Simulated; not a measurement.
# The stack of 2H-WSe2 under 1T-CrSTe, shifted by a third of the diagonal between two gates, part 2 of 4

Aim: screening and gap of the neutral stack of 2H-WSe2 under 1T-CrSTe, shifted by a third of the diagonal between oppositely charged gates.

Plane-wave DFT, LDA, built-in PAW.

So far. Step 2 (Relaxing the slab): The lattice constant a goes from 3.343 to 3.298 Å.

### Step 3. Gated layer, displacement field 0

The slab is cut off from its images along the normal. Two sheets of opposite charge stand for the gates, so the stack stays neutral in a displacement field; barriers ahead of the sheets keep electrons from leaking to them. The uncharged case sets the zero.

The cell differs from the one that the last finished run ended in (c 51.014 → 49.688 Å).

Contents of input.yaml:

```yaml
crystal:
  lattice:
    - [3.2976439622, 0.0, 0.0]
    - [-1.6488219811, 2.8558434439, 0.0]
    - [0.0, 0.0, 49.6883400974]
  atoms:
    - { symbol: Se, position: [0.3333333333, 0.6666666667, 0.4025089178] }
    - { symbol: W, position: [0.0, 0.0, 0.4356271485] }
    - { symbol: Se, position: [0.3333333333, 0.6666666667, 0.4688259182] }
    - { symbol: Te, position: [0.0, 0.0, 0.5354407096], spin: -0.07 }
    - { symbol: Cr, position: [0.3333333333, 0.6666666667, 0.5738822642], spin: 2.04 }
    - { symbol: S, position: [0.6666666667, 0.3333333333, 0.5974910822], spin: -0.02 }
  periodic: [true, true, false]
  symmetry: { detect: true }
magnetization:
  spin_polarized: true
kpoints:
  mp_grid: { grid: [24, 24, 1] }
  band_path:
    path: [[0, 0, 0], [0.5, 0, 0], [0.33333333, 0.33333333, 0], [0, 0, 0]]
    npoints: 16
hamiltonian:
  xc: lda
scf:
  occupations: { method: fermi_dirac, width: 0.02585 }
  convergence: { dr2_threshold: 1.0e-10 }
output:
  forces: true
  eigenvalues: true
  dos: { projected: true, e_range: [-3, 3], de: 0.01 }
  write_potential: true
  write_density: true
  volumetric_format: npy
  elf: true
external_charges:
  - { charge: 0, barrier: 10, axis: 3, height: 32.188, sigma: 0.25 }
  - { charge: 0, barrier: 10, axis: 3, height: 17.5, sigma: 0.25 }
```

Command:

```bash
> dft run input.yaml --threads 4 --pin off --max-ram 12288MiB --backend cpu --events-out ev --progress --plain --runs-dir out
```

Numbers of over 12 decimals in the logs are rounded to 6 here.

Output:

```text
[...]
Crystal: 6 atoms, lattice volume = 467.943 Å³
Basis set: ecut = 420 eV, 9335 PW (Γ)
Bands: 51, of which v1, the nominal top of the filled ones, is band 41 counted from 1 (40 counted from 0)
Symmetry: 6 space group operations
[...]
k-points: 61 of 576 (time reversal used)
[...]
Starting moments: Σ|m| = 2.13 μB on 3 of 6 sites
[...]
SCF iter   1: F=—  HF=-31920.577697 eV  |F-HF|=—  |Δ(HF+E_count)|=         —  Δρ=3.98e-2 (↑3.98e-2 ↓1.21e-2)  dr2=8.18e0  dr2_m=2.06e0  M=0.143 μB ∫|m|=0.353 μB  β_m=0.30  ethr=3.10e-3  ⟨swp⟩=20.4  Hψ=48664  notcnv=0
[...]
SCF iter  19: F=-31918.577077 eV  HF=-31918.577077 eV  |F-HF|=1.24e-10  |Δ(HF+E_count)|=  1.46e-11  Δρ=2.10e-8 (↑2.03e-8 ↓2.10e-8)  dr2=1.29e-11  dr2_m=2.27e-13  M=-0.000 μB ∫|m|=0.000 μB  ethr=1.00e-12  ⟨swp⟩=26.4  Hψ=55622  notcnv=0
SCF 1 converged in 19 iterations: F = -31918.577077 eV  dr2 = 1.29e-11
[...]
Starting moments: Σ|m| = 9.09 μB on 4 of 6 sites
SCF iter   1: F=—  HF=-31917.709204 eV  |F-HF|=—  |Δ(HF+E_count)|=         —  Δρ=7.23e-2 (↑7.23e-2 ↓4.33e-2)  dr2=1.20e1  dr2_m=1.32e1  M=2.550 μB ∫|m|=3.765 μB  β_m=0.30  ethr=3.10e-3  ⟨swp⟩=21.7  Hψ=54669  notcnv=0
[...]
SCF iter   9: F=—  HF=-31918.676866 eV  |F-HF|=—  |Δ(HF+E_count)|=   1.92e-2  Δρ=4.45e-3 (↑4.45e-3 ↓4.34e-3)  dr2=3.40e-4  dr2_m=8.26e-2  M=2.382 μB ∫|m|=2.866 μB  β_m=0.30  ethr=3.22e-6  ⟨swp⟩=3.1  Hψ=12900  notcnv=0  defer=253
[...]
spin-set hold released at iteration 9 (site moments contracting): the magnetisation degrees of freedom join the quasi-Newton model from the next iteration; the mixer history was flushed
SCF iter  10: F=—  HF=-31918.688150 eV  |F-HF|=—  |Δ(HF+E_count)|=   1.13e-2  Δρ=3.40e-3 (↑3.40e-3 ↓3.32e-3)  dr2=1.91e-4  dr2_m=4.83e-2  M=2.373 μB ∫|m|=2.821 μB  β_m=0.65  ethr=4.15e-7  ⟨swp⟩=4.0  Hψ=14881  notcnv=0  defer=253
[...]
SCF iter  23: F=-31918.705075 eV  HF=-31918.705075 eV  |F-HF|=5.09e-11  |Δ(HF+E_count)|=   8.41e-9  Δρ=1.48e-8 (↑1.48e-8 ↓1.20e-8)  dr2=4.55e-12  dr2_m=5.83e-13  M=2.321 μB ∫|m|=2.631 μB  ethr=1.00e-12  ⟨swp⟩=2.9  Hψ=17608  notcnv=0
SCF 2 converged in 23 iterations: F = -31918.705075 eV  dr2 = 4.55e-12
[...]
SCF iter   2: F=-31918.705075 eV  HF=-31918.705075 eV  |F-HF|=2.29e-10  |Δ(HF+E_count)|=  4.00e-11  Δρ=1.19e-8 (↑1.19e-8 ↓9.88e-9)  dr2=1.25e-11  dr2_m=3.13e-13  M=2.321 μB ∫|m|=2.631 μB  ethr=1.00e-12  ⟨swp⟩=19.1  Hψ=45687  notcnv=0
SCF 3 converged in 2 iterations: F = -31918.705075 eV  dr2 = 1.25e-11
[...]
SCF iter   5: F=—  HF=-31918.705079 eV  |F-HF|=—  |Δ(HF+E_count)|=   4.92e-5  Δρ=3.87e-5 (↑3.87e-5 ↓2.58e-5)  dr2=5.05e-5  dr2_m=4.45e-7  M=2.321 μB ∫|m|=2.630 μB  ethr=1.22e-6  ⟨swp⟩=1.6  Hψ=13868  notcnv=0
an SCF towards the filling of the open d shells in which the orbitals that avoid the neighbouring atoms hold both spins ahead of the others, with the run's symmetry operations kept, reached no lower state that the run goes on to. This is no proof of a minimum
[...]
NSCF: frozen V_eff on 49 k-points
SCF converged after 2 iterations
Magnetization: 2.3209 μB (42.1605 up, 39.8395 down)
Absolute magnetization: 2.6317 μB (∫|ρ↑−ρ↓|, with the PAW one-centre terms)
[...]
Per-site moments (μB) at R_I (Å): [(0.000296081, 1.038057), (0.00280499, 1.038057), (0.000757912, 1.039137), (-0.064363, 1.112473), (2.050158, 0.922465), (-0.016027, 0.922465)]
Free energy (F): -31918.705075 eV
[...]
Internal energy: -31918.701408 eV  (E = F + TS)
E sigma→0 (E₀):  -31918.703241 eV
Entropy (-TS):   -0.003667 eV (-0.611 meV/atom)
Fermi energy:    -4.967037 eV
[...]
--- Forces (eV/Å), atoms and charges each counted from 1 ---
  atom   1  Se     0.00000000    -0.00000000     0.11732943
  atom   2  W      0.00000000     0.00000000     0.01488853
  atom   3  Se     0.00000000    -0.00000000    -0.00197544
  atom   4  Te    -0.00000000    -0.00000000    -0.03816985
  atom   5  Cr     0.00000000    -0.00000000     0.02343581
  atom   6  S      0.00000000    -0.00000000    -0.07500932
  external charge   1     0.00000000     0.00000000     0.09280981
  external charge   2     0.00000000     0.00000000    -0.13426066
  max |Σ_I F_I| component, the external charges' with the atoms': 9.52e-4 eV/Å
--- Band table (eV; the first three rows and the last of 122) ---
  k-point 0 ↑: bands = [... 37 lower, -6.2459, -6.2459, -5.5855, -4.9639, -3.2833, -3.2833, -2.5203, -2.5203, ... 6 higher]
  k-point 1 ↑: bands = [... 37 lower, -6.2666, -6.2580, -5.5996, -4.9882, -3.3637, -3.2954, -2.5926, -2.4722, ... 6 higher]
  k-point 2 ↑: bands = [... 37 lower, -6.3328, -6.2906, -5.6504, -5.0692, -3.5750, -3.3364, -2.7511, -2.6830, ... 6 higher]
  k-point 60 ↓: bands = [... 37 lower, -7.4982, -7.2958, -5.5260, -3.9656, -3.9524, -3.6845, -3.6531, -2.6271, ... 6 higher]
```

It took 11 min on 4 threads of Arm Neoverse V2, shared host; peak memory 5.2 GiB.

The column dr2 measures how far the density is from self-consistency, as an energy; F and HF (Harris–Foulkes) agree once it is small.

This step gave:

```yaml
energy_at_zero_smearing: -31918.7032 eV
total_moment: 2.321 μB
site_moments: 2.96e-4, 0.002805, 7.58e-4, -0.06436, 2.050, -0.01603 μB
potential_beyond_the_upper_barrier_and_gate_less_the_barrier_from_the_fermi_level: 5.337 eV
```

Running mean over a fixed 2.6 Å (it still follows the layers) of the planar mean; beyond a gate it holds the 10 eV model barrier. Table of electron's electrostatic potential energy less the Fermi level by z:

| z (Å) | electron's electrostatic potential energy less the Fermi level (eV) |
| --- | --- |
| 4 | 14.6 |
| 6 | 14.6 |
| 8 | 14.6 |
| 10 | 14.6 |
| 12 | 14.6 |
| 14 | 14.6 |
| 16 | 14.5 |
| 18 | 6.87 |
| 20 | -4.45 |
| 22 | -9.94 |
| 24 | -1.10 |
| 26 | -0.892 |
| 28 | -6.61 |
| 30 | -3.55 |
| 32 | 9.41 |
| 34 | 15.3 |
| 36 | 15.3 |
| 38 | 15.3 |
| 40 | 15.3 |
| 42 | 15.3 |
| 44 | 15.3 |

The density of states has structure finer than the step of the table below, so its rows give means over 0.1 eV, whole bins alone (the curve runs from -3 to 1.99 eV). Peaks (eV: height): total -2.73: 12.8, -2.56: 8.50, -2.37: 8.15, 1.63: 8.84, 1.68: 10.2, 1.75: 12.9, 1.98: 8.36; up -2.70: 5.14, -2.56: 4.91, -2.37: 5.12, -0.95: 4.81, -0.32: 5.32, 1.77: 4.67, 1.98: 5.31; down -2.73: 8.71, -2.13: 4.22, 0.53: 4.26, 1.33: 4.90, 1.63: 6.30, 1.68: 7.72, 1.75: 10.2.

Table of density of states by energy, zero at the Fermi level; means over each step; values in states/eV a cell:

| energy (eV) | total | up | down |
| --- | --- | --- | --- |
| -2.9 | 4.74 | 1.89 | 2.85 |
| -2.8 | 5.04 | 2.02 | 3.03 |
| -2.7 | 7.69 | 4.11 | 3.58 |
| -2.6 | 6.97 | 3.77 | 3.20 |
| -2.5 | 7.14 | 3.86 | 3.28 |
| -2.4 | 7.36 | 4.31 | 3.05 |
| -2.3 | 6.44 | 2.75 | 3.68 |
| -2.2 | 6.30 | 3.13 | 3.17 |
| -2.1 | 5.09 | 1.81 | 3.28 |
| -2.0 | 3.75 | 1.64 | 2.12 |
| -1.9 | 3.26 | 1.61 | 1.66 |
| -1.8 | 2.99 | 1.48 | 1.51 |
| -1.7 | 3.22 | 1.77 | 1.45 |
| -1.6 | 4.69 | 2.80 | 1.89 |
| -1.5 | 4.84 | 2.30 | 2.54 |
| -1.4 | 5.86 | 3.43 | 2.44 |
| -1.3 | 4.33 | 2.67 | 1.66 |
| -1.2 | 3.48 | 1.84 | 1.64 |
| -1.1 | 3.07 | 1.38 | 1.69 |
| -1.0 | 4.17 | 2.78 | 1.39 |
| -0.9 | 4.51 | 3.40 | 1.11 |
| -0.8 | 3.77 | 2.71 | 1.05 |
| -0.7 | 2.80 | 1.77 | 1.03 |
| -0.6 | 1.77 | 0.734 | 1.03 |
| -0.5 | 1.25 | 0.572 | 0.675 |
| -0.4 | 2.46 | 1.88 | 0.578 |
| -0.3 | 4.59 | 4.13 | 0.459 |
| -0.2 | 3.43 | 3.02 | 0.403 |
| -0.1 | 2.75 | 2.39 | 0.363 |
| 0.0 | 1.54 | 1.22 | 0.324 |
| 0.1 | 1.12 | 0.813 | 0.302 |
| 0.2 | 0.937 | 0.668 | 0.269 |
| 0.3 | 1.39 | 0.595 | 0.796 |
| 0.4 | 1.61 | 0.541 | 1.07 |
| 0.5 | 3.06 | 0.504 | 2.56 |
| 0.6 | 2.46 | 0.477 | 1.99 |
| 0.7 | 1.80 | 0.464 | 1.34 |
| 0.8 | 1.44 | 0.446 | 0.998 |
| 0.9 | 1.35 | 0.452 | 0.902 |
| 1.0 | 1.27 | 0.477 | 0.790 |
| 1.1 | 1.07 | 0.681 | 0.389 |
| 1.2 | 3.53 | 1.81 | 1.72 |
| 1.3 | 6.31 | 2.68 | 3.63 |
| 1.4 | 4.42 | 2.28 | 2.14 |
| 1.5 | 6.77 | 3.55 | 3.22 |
| 1.6 | 7.07 | 2.69 | 4.37 |
| 1.7 | 7.84 | 2.43 | 5.42 |
| 1.8 | 7.85 | 3.00 | 4.86 |
| 1.9 | 5.10 | 2.95 | 2.14 |

Projected DOS per atom over height of the atomic layer and energy from the Fermi level. Layers: Se W Se Te Cr S from below.

Values in states/eV, 22 rows by 6 columns, each cell a mean:
```
0.66 2.75 0.55 0.53 1.47 0.39
0.50 2.05 0.42 0.59 3.24 0.52
0.37 1.61 0.38 0.51 2.08 0.55
0.12 0.69 0.14 0.34 1.66 0.50
0.00 0.08 0.01 0.24 0.67 0.20
0.00 0.02 0.01 0.33 1.04 0.20
0.00 0.04 0.01 0.42 1.72 0.27
0.00 0.00 0.00 0.29 0.78 0.18
0.00 0.01 0.00 0.37 0.71 0.17
0.01 0.02 0.02 0.64 2.04 0.39
0.01 0.05 0.02 0.54 2.21 0.28
0.06 0.48 0.12 0.38 0.69 0.25
0.13 0.93 0.20 0.56 1.80 0.39
0.30 1.42 0.36 0.37 0.78 0.21
0.52 1.80 0.53 0.33 0.96 0.15
1.01 1.12 0.77 0.72 1.09 0.30
0.47 0.46 0.41 0.77 0.64 0.35
0.61 0.55 0.61 0.93 0.56 0.44
1.09 0.86 1.04 1.52 0.81 0.65
1.48 1.33 1.45 1.38 0.74 0.66
1.28 1.19 1.33 1.12 1.01 0.94
0.46 0.74 0.47 0.40 0.91 1.36
```
Columns: height of the atomic layer (Å) from 20 to 29.7 (not evenly spaced); rows upwards: energy from the Fermi level (eV) from -2.98 to 1.97.

Projected DOS per atom, spin up over height of the atomic layer and energy from the Fermi level. Layers: Se W Se Te Cr S from below.

Ten even steps from '0' (0.00 states/eV) to '9' (1.97 states/eV), each cell a mean:
```
171121
040132
141132
010032
000000
000000
000100
000110
000120
000291
000191
010020
020181
030030
141040
221140
111120
111110
212221
333321
333421
111111
```
Columns: height of the atomic layer (Å) from 20 to 29.7 (not evenly spaced); rows upwards: energy from the Fermi level (eV) from -2.98 to 1.97.

Projected DOS per atom, spin down over height of the atomic layer and energy from the Fermi level. Layers: Se W Se Te Cr S from below.

Values in states/eV, 22 rows by 6 columns, each cell a mean:
```
0.29 1.27 0.26 0.33 1.00 0.11
0.31 1.15 0.24 0.31 2.63 0.12
0.15 0.65 0.14 0.29 1.47 0.12
0.07 0.36 0.08 0.16 1.02 0.09
0.00 0.04 0.00 0.06 0.54 0.09
0.00 0.02 0.00 0.14 0.89 0.11
0.00 0.03 0.01 0.21 1.53 0.19
0.00 0.00 0.00 0.05 0.52 0.09
0.00 0.00 0.00 0.07 0.22 0.02
0.00 0.00 0.00 0.13 0.23 0.02
0.00 0.00 0.00 0.27 0.24 0.05
0.03 0.27 0.07 0.30 0.20 0.06
0.07 0.46 0.10 0.23 0.15 0.05
0.15 0.72 0.19 0.27 0.15 0.05
0.26 0.83 0.28 0.21 0.09 0.05
0.52 0.62 0.37 0.47 0.15 0.18
0.19 0.23 0.16 0.50 0.16 0.22
0.33 0.29 0.34 0.61 0.21 0.29
0.59 0.47 0.56 0.95 0.35 0.43
0.70 0.62 0.70 0.62 0.21 0.38
0.62 0.58 0.64 0.22 0.47 0.67
0.22 0.36 0.22 0.13 0.68 1.08
```
Columns: height of the atomic layer (Å) from 20 to 29.7 (not evenly spaced); rows upwards: energy from the Fermi level (eV) from -2.98 to 1.97.

Deep bands are left out, so band numbers here count from the lowest band kept and differ from the log's. The electronic bands at the labelled points (eV, zero at the Fermi level; # counts the bands kept):

| point | up #13 | up #14 | up #15 | up #16 | down #11 | down #12 | down #13 | down #14 |
| --- | --- | --- | --- | --- | --- | --- | --- | --- |
| Γ | -0.62 | 0.00 | 1.68 | 1.68 | -0.58 | 0.58 | 0.58 | 1.45 |
| halfway | -1.43 | -0.75 | 0.03 | 0.98 | -1.65 | -1.40 | -0.11 | 0.58 |
| M | -1.09 | -0.86 | -0.29 | -0.20 | -1.51 | -1.49 | -0.45 | 0.25 |
| halfway | -0.94 | -0.80 | -0.40 | -0.14 | -2.36 | -2.12 | -0.93 | 0.71 |
| K | -0.67 | -0.61 | -0.41 | -0.39 | -2.53 | -2.33 | -0.56 | 1.00 |
| halfway | -1.35 | -0.76 | -0.31 | 0.66 | -1.52 | -1.35 | -1.19 | 0.64 |
| Γ | -0.62 | 0.00 | 1.68 | 1.68 | -0.58 | 0.58 | 0.58 | 1.45 |

Site moment by atom:

| atom | site moment (μB) |
| --- | --- |
| Se1 | 0.00 |
| W2 | 0.00 |
| Se3 | 0.00 |
| Te4 | -0.06 |
| Cr5 | 2.05 |
| S6 | -0.02 |

Force by atom:

| atom | x (eV/Å) | y (eV/Å) | z (eV/Å) | size |
| --- | --- | --- | --- | --- |
| Se1 | 0.000 | 0.000 | 0.117 | 0.117 |
| W2 | 0.000 | 0.000 | 0.015 | 0.015 |
| Se3 | 0.000 | 0.000 | -0.002 | 0.002 |
| Te4 | 0.000 | 0.000 | -0.038 | 0.038 |
| Cr5 | 0.000 | 0.000 | 0.023 | 0.023 |
| S6 | 0.000 | 0.000 | -0.075 | 0.075 |

Spin density in the ca plane at fractional y = 0.667, with atoms of Se and Cr within 0.2 Å of it.

Ten even steps from '0' (0.0 e/Å³) to '9' (2.8 e/Å³), each cell a mean:
```
00000000000000000000000000000000000000000000
00000000000000000000000000000000000000000000
00000000000000000000000000000000000000000000
00000000000000000000000000000000000000000001
00000000000000000000000000000000000000000024
00000000000000000000000000000000000000000149
00000000000000000000000000000000000000000137
00000000000000000000000000000000000000000012
00000000000000000000000000000000000000000000
```
Columns run along c (16.0 Å, from fractional 0.26 to 0.58 of the cell), rows up along a (3.3 Å). Atoms in or near the plane, at fractional coordinates: Se at (0.40, 0.33), Se at (0.47, 0.33), Cr at (0.57, 0.33).

Valence density in the ca plane at fractional y = 0.667, with atoms of Se and Cr within 0.2 Å of it. It is the smooth field of the valence electrons, not physical close to the nuclei.

Ten steps, logarithmic in the rise over the least value, from '0' (0 e/Å³) to '9' (29 e/Å³), each cell a mean:
```
00000000000000000001111222111100000012221111
00000000000000000000111222111000000112221111
00000000000000000011111122111110000011211111
00000000000000000123322111123321000011111123
00000000000000000146752111236752100000111257
00000000000000001259973111249973100000011379
00000000000000000248962111248963100000011368
00000000000000000124532111224532100001111245
00000000000000000012221111122211000011111111
```
Columns run along c (16.0 Å, from fractional 0.26 to 0.58 of the cell), rows up along a (3.3 Å). Atoms in or near the plane, at fractional coordinates: Se at (0.40, 0.33), Se at (0.47, 0.33), Cr at (0.57, 0.33).

Electrostatic potential energy in the ca plane at fractional y = 0.667, with atoms of Se and Cr within 0.2 Å of it. With pseudopotentials it is smooth inside the atoms' cores, unlike the true potential.

Ten even steps from '0' (-27 eV) to '9' (10 eV), each cell a mean:
```
99999999999998777666655312456666776642124566
99999999999998777766664211456666776642124666
99999999999998777665555433455556676653235555
99999999999998776631124555531125677665555421
99999999999998776411202555401212667666665200
99999999999998776313411565303421567766665000
99999999999998776312311565302311567666665100
99999999999998776520003555410013677665555300
99999999999998777654345434443346676654345543
```
Columns run along c (16.0 Å, from fractional 0.26 to 0.58 of the cell; values clipped at the 3rd and 97th percentile), rows up along a (3.3 Å). Atoms in or near the plane, at fractional coordinates: Se at (0.40, 0.33), Se at (0.47, 0.33), Cr at (0.57, 0.33).

There is no gap.

(Part 2 of 4 ends here.)

[Logs are printed without paths, hosts, clocks, repeated set-up lines and the standing remarks that a program may print on its own settings, such as how far it seeks lower states.]

[Hosts, paths, dates, database ids (printed as entryN), source tags and the programs' standing remarks are cut or masked in the printed files.]

[Maps of the electrostatic potential energy from the program leave out the sawtooth potential of an applied field or a dipole correction, so their vacuum need not be flat; planar profiles and work functions include it.]

[The density of states shown here was stored with 400 of the rows of the run's finer table, so its peaks can read low, often by over a quarter, or be missed, and its means over a window can be off by a tenth or more.]
